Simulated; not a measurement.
Start of a relaxation of WBrCl₃:

```
W Br Cl
1.0
     5.08595    0.00000    0.00000
     0.00000    5.08595    0.00000
     0.00000    0.00000    5.07630
W Br Cl
1 1 3
Direct
  0.50000 0.50000 0.99719
  0.00000 0.00000 0.48549
  0.00000 0.50000 0.48522
  0.00000 0.00000 0.98540
  0.50000 0.00000 0.48522
```

Computed with DFT PBE, scalar-relativistic, plane waves, PAW. Cutoff 420 eV, Gaussian smearing, Γ-centred meshes. Cell and atoms relax first on a coarse mesh and then on a finer one. In between, the cell is made exact in the group found at 0.06 Å. In metals the finer mesh still leaves noise of several meV/atom or more. The steps can't lower the symmetry of their start. Collinear spin is switched on along the way, since trial moments persisted in a coarse test.

A guess keeps its type if space group and coordination stay and the shape of the cell changes little (axis ratios within about 15 %, angles within 6°); the volume may change.

Question: Does this structure survive the relaxation?

Answer: It doesn't keep its type. The symmetry stays P4mm (No. 99). The volume per atom grows by 42.4 %, from 26.3 to 37.4 Å³. The shortest distance goes from 2.54 Å (Br–Cl) to 2.21 Å (Br–Cl). The ratio c/a of the conventional cell changes by a factor of 1.76. Counting neighbours within 15 % of an atom's shortest distance, the start has Br 6, Cl 2, W 12 and the end Br 1, Cl 1/2, W 4. In detail, at the end around W lie 4 Cl at 2.43 Å; Br has 1 Cl at 2.21 Å; Cl on a site of symmetry 2mm has 2 W at 2.43 Å; 1 more site not described.

```xyz
5
Lattice="4.7359 0.0000 0.0000 0.0000 4.7359 0.0000 0.0000 0.0000 8.3380" Properties=species:S:1:pos:R:3 pbc="T T T"
W     2.3679    2.3679    1.9667
Br    0.0000    0.0000    5.5529
Cl    0.0000    2.3679    2.5255
Cl    0.0000    0.0000    7.7617
Cl    2.3679    0.0000    2.5255
```

The last run used collinear spin, an 8×8×6 mesh (in the run's order of axes) for its 5-atom cell and Gaussian smearing of 0.10 eV. No dispersion correction is applied, so the spacing and binding between layers, chains or molecules are poorly described. These runs have no spin–orbit coupling, which can matter for W. Another magnetic order may lie lower. A structure relaxed within its symmetry needn't be a true minimum. Another cell of WBrCl3 relaxed alike, in R3m, lies 0.86 eV/atom lower, so this cell isn't the stable form at this level.

In counts of neighbours, a slash parts the counts of unlike sites.

Wall times with 5 atoms in the input, where recorded: PBE single point, 21 s; PBE cell relaxation (3 runs), 95 s to 8.8 min each. They ran on one thread of Arm Neoverse V2. Launch command: `dft run input.yaml --threads 1 --pin off --max-ram 2560MiB --backend cpu --events-out ev --progress --plain --runs-dir out`. This isn't a like-for-like benchmark. The hosts were shared, so the times are rough. The program was a development build.
